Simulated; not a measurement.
Molecular dynamics on a 2×2×1 supercell (16 atoms) of In₂SbAs (ordering on wurtzite), relaxed with r2SCAN. Forces come from PBE: a Langevin thermostat at fixed volume, 800 K, steps of 1 fs. Spin polarisation is off, nuclei are classical, and the run is far too short for thermal averages. The structure comes from a prototype and may be hypothetical.

```yaml
crystal:
  lattice:
    - [8.9403822642, -1.0e-10, 0.0]
    - [-4.4701911321, 7.7425981604, 0.0]
    - [0.0, 0.0, 7.3600104855]
  atoms:
    - { symbol: As, position: [0.3333333333, 0.1666666667, 0.0008839935] }
    - { symbol: Sb, position: [0.1666666667, 0.3333333333, 0.4975098333] }
    - { symbol: In, position: [0.3333333333, 0.1666666667, 0.6403791119] }
    - { symbol: In, position: [0.1666666667, 0.3333333333, 0.1112270611] }
    - { symbol: As, position: [0.3333333333, 0.6666666667, 0.0008839935] }
    - { symbol: Sb, position: [0.1666666667, 0.8333333333, 0.4975098333] }
    - { symbol: In, position: [0.3333333333, 0.6666666667, 0.6403791119] }
    - { symbol: In, position: [0.1666666667, 0.8333333333, 0.1112270611] }
    - { symbol: As, position: [0.8333333333, 0.1666666667, 0.0008839935] }
    - { symbol: Sb, position: [0.6666666667, 0.3333333333, 0.4975098333] }
    - { symbol: In, position: [0.8333333333, 0.1666666667, 0.6403791119] }
    - { symbol: In, position: [0.6666666667, 0.3333333333, 0.1112270611] }
    - { symbol: As, position: [0.8333333333, 0.6666666667, 0.0008839935] }
    - { symbol: Sb, position: [0.6666666667, 0.8333333333, 0.4975098333] }
    - { symbol: In, position: [0.8333333333, 0.6666666667, 0.6403791119] }
    - { symbol: In, position: [0.6666666667, 0.8333333333, 0.1112270611] }
kpoints:
  mp_grid: { grid: [3, 3, 2] }
hamiltonian:
  xc: pbe
scf:
  occupations: { method: fermi_dirac, width: 0.069 }
md:
  ensemble: nvt_langevin
  temperature: 800
  timestep: 1.0
  n_steps: 20
  initial_velocities: maxwell_boltzmann
  seed: 6624
```

Command: `dft run input.yaml --threads 4 --pin off --max-ram 3686MiB --backend cpu --events-out ev --progress --plain --runs-dir out`. Wall time 4.2 min on 4 threads of Intel(R) Xeon(R) Platinum 8375C CPU @ 2.90GHz (Ice Lake), with other jobs on the host, load about 0.5 per core; peak host memory 2.2 GiB.

| step | t (fs) | T (K) | free energy F from step 0 (meV/atom) | kinetic energy (meV/atom) | largest force (eV/Å) |
| --- | --- | --- | --- | --- | --- |
| 0 | 0 | 750 | 0.0 | 96.9 | 0.07 |
| 1 | 1 | 716 | 0.1 | 92.6 | 0.13 |
| 2 | 2 | 641 | 0.4 | 82.8 | 0.19 |
| 3 | 3 | 689 | 0.8 | 89.1 | 0.26 |
| 4 | 4 | 709 | 1.4 | 91.6 | 0.34 |
| 5 | 5 | 707 | 2.1 | 91.3 | 0.42 |
| 6 | 6 | 686 | 3.0 | 88.7 | 0.50 |
| 7 | 7 | 692 | 4.1 | 89.4 | 0.57 |
| 8 | 8 | 700 | 5.3 | 90.4 | 0.65 |
| 9 | 9 | 648 | 6.7 | 83.8 | 0.72 |
| 10 | 10 | 629 | 8.1 | 81.2 | 0.78 |
| 11 | 11 | 635 | 9.6 | 82.0 | 0.84 |
| 12 | 12 | 605 | 11.2 | 78.2 | 0.91 |
| 13 | 13 | 598 | 12.9 | 77.4 | 0.96 |
| 14 | 14 | 588 | 14.7 | 76.0 | 1.02 |
| 15 | 15 | 611 | 16.6 | 78.9 | 1.09 |
| 16 | 16 | 627 | 18.6 | 81.0 | 1.17 |
| 17 | 17 | 606 | 20.7 | 78.3 | 1.26 |
| 18 | 18 | 577 | 22.8 | 74.6 | 1.34 |
| 19 | 19 | 557 | 24.9 | 72.1 | 1.42 |
| 20 | 20 | 565 | 26.9 | 73.0 | 1.50 |

The temperature starts at 750 K, is lowest at step 19 (557 K, 19 fs) and ends at 565 K. The thermostat hasn't had time to restore it. By the last step the atoms have moved 0.07 Å in the root mean square, the drift of the whole cell taken out, 0.12 Å at most.

Positions (Å) and forces (eV/Å) at step 20:
```
As   2.236   1.347   0.051     0.010  -0.449  -0.399
Sb  -0.065   2.548   3.632     0.530   0.218   0.331
In   2.351   1.302   4.714    -1.408  -0.243   0.441
In   0.000   2.581   0.813    -0.039   0.400   0.018
As  -0.049   5.178  -0.072     0.590   0.036   1.078
Sb  -2.308   6.483   3.640     0.394  -0.181   0.200
In  -0.022   5.185   4.747    -0.281  -0.250  -0.961
In  -2.206   6.459   0.837    -0.205   0.117  -0.230
As   6.736   1.358  -0.053     0.003  -0.550   0.410
Sb   4.407   2.574   3.673     1.167   0.537  -0.576
In   6.687   1.212   4.708    -0.201   1.000  -0.060
In   4.496   2.535   0.778    -0.047   0.179   0.362
As   4.489   5.121   0.003     0.212   0.155   0.194
Sb   2.245   6.477   3.740    -0.423  -0.720  -0.880
In   4.434   5.186   4.733     0.266  -0.335   0.036
In   2.339   6.469   0.825    -0.569   0.087   0.037
```
